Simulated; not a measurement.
Structure search for HfB3N

The calculation used DFT PBE, scalar-relativistic, plane waves, PAW. All cells share a 420 eV cutoff and Γ-centred k meshes spaced at most about 0.3 Å⁻¹ (about 0.25 or finer for metals, 2π included). No spin polarisation.

Formation energies are uncorrected and refer to the elements' standard structures at the same level (N₂ as a molecule).

Temperature and zero-point effects are left out. Only the structures computed here compete, so a lower one can exist. For metals, differences of a few meV/atom aren't resolved. No dispersion correction is applied, so the spacing and binding between layers, chains or molecules are poorly described (P3m1), and this can change margins and order among such cells. These runs have no spin–orbit coupling, which can matter for Hf.

Invented guesses were relaxed alike, and ends that match in structure were merged. ΔE counts from the first row. Coordination counts B or N atoms around Hf (for each partner element, those within 1.25 times its shortest distance or 1.15 times the sum of covalent radii, where it is the nearest in units of that sum or under 1.3; a plus sign parts groups by distance over the sum of covalent radii). The ends were matched against large subsets of the Crystallography Open Database and the Materials Project, so a missing match doesn't prove that a structure is unreported.

```
 #                                        reached from             type and space group  atoms  Å³/atom  coordination  ΔE (meV/atom)  gap on mesh (eV)  in databases
 1                                 YbGa3Cu type (C2/m)                    C2/m (No. 12)     10      9.8          Hf 9              0              0.00      no match
 2                 KNO3 type (P1), changed on relaxing                      P-1 (No. 2)     10      9.4         Hf 13             15              0.00      no match
 3  a relaxed cell, shaken at random and relaxed again                     P2_1 (No. 4)     10     10.0         Hf 12             16              0.00      no match
 4                 a cell proposed by chemical analogy                  Pmc2_1 (No. 26)     10      9.8       Hf 12+2             37              0.00      no match
 5                 a cell proposed by chemical analogy                  Pmn2_1 (No. 31)     10      9.7         Hf 12            109              0.00      no match
 6                                         random cell                    Amm2 (No. 38)      5     10.7        Hf 6+4            113              0.00      no match
 7                 a cell proposed by chemical analogy                   P3m1 (No. 156)      5     12.2        Hf 3+6            145              0.00      no match
 8                                    NaNO3 type (R32)                    R32 (No. 155)      5     10.0         Hf 14            153              0.00      no match
 9                                         random cell                 P4/mmm (No. 123)      5     11.1         Hf 10            684              0.00      no match
10                                         random cell                 P6/mmm (No. 191)      5     10.1       Hf 2+12           1355              0.00      no match
11                                         random cell  antiperovskite, Pm-3m (No. 221)      5      9.4       Hf 12+8           1611              0.00      no match
12                                 SrNiO3 type (Pm-3m)  antiperovskite, Pm-3m (No. 221)      5     17.7          Hf 6           3397              0.00      no match
```

The lowest: Space group C2/m (No. 12), monoclinic, a = 11.661 Å, b = 2.998 Å, c = 6.047 Å, β = 111.4°. Hf is surrounded by 4 N at 2.15–2.27 Å, 5 B at 2.43–2.55 Å, 3 Hf at 3.00–3.07 Å and 2 B at 3.04–3.10 Å; around B on its first site lie 2 B at 1.69 Å, 1 B at 1.80 Å and 3 Hf at 2.43–2.44 Å; B on its second site is surrounded by 5 B at 1.69–1.79 Å; B on its third site has 4 B at 1.73–1.80 Å, 1 N at 1.83 Å and 2 Hf at 2.55 Å; N on its first site is surrounded by 2 B at 1.83 Å and 4 Hf at 2.27 Å; 1 more site not described. Its energy over the elements is −0.34 eV/atom. Whether it is stable depends on the other phases of the system, which aren't compared here. An observed structure of this formula, if there is one, may be missing.

```
CELL_PARAMETERS angstrom
5.83044 -1.49920 0.00000
5.83044 1.49920 0.00000
-2.20654 0.00000 5.63010
ATOMIC_POSITIONS crystal
Hf 0.44623 0.44623 0.19690
Hf 0.55376 0.55376 0.80310
B 0.76837 0.76837 0.06905
B 0.23163 0.23163 0.93095
B 0.27787 0.27787 0.48000
B 0.72213 0.72213 0.52000
B 0.16872 0.16872 0.61131
B 0.83128 0.83128 0.38869
N 0.00000 0.00000 0.50000
N 0.00000 0.00000 0.00000
```

The second: Space group P-1 (No. 2), triclinic, a = 3.868 Å, b = 4.300 Å, c = 6.299 Å, α = 70.4°, β = 86.2°, γ = 72.3°. Hf has 2 N at 2.21–2.29 Å and 11 B at 2.42–2.78 Å; around B on its first site lie 1 N at 1.55 Å, 2 B at 1.72–1.77 Å, 4 Hf at 2.50–2.63 Å, 1 B at 2.56 Å and 1 B at 2.70 Å; around B on its second site lie 1 N at 1.56 Å, 2 B at 1.77–1.83 Å, 4 Hf at 2.43–2.63 Å, 1 N at 2.59 Å, 2 B at 2.70–2.75 Å and 1 N at 2.74 Å; N is surrounded by 3 B at 1.54–1.56 Å and 2 Hf at 2.21–2.29 Å; 1 more site not described. Counting B or N atoms around Hf, the first has Hf 9 and the second has Hf 13. The first holds B–B nets (shortest 1.69 Å); the second holds B–B chains (shortest 1.72 Å). Cells relaxed within their symmetry can be saddle points. Some structure types and database cells were kept out of the candidates from the start, so a known form may be missing.
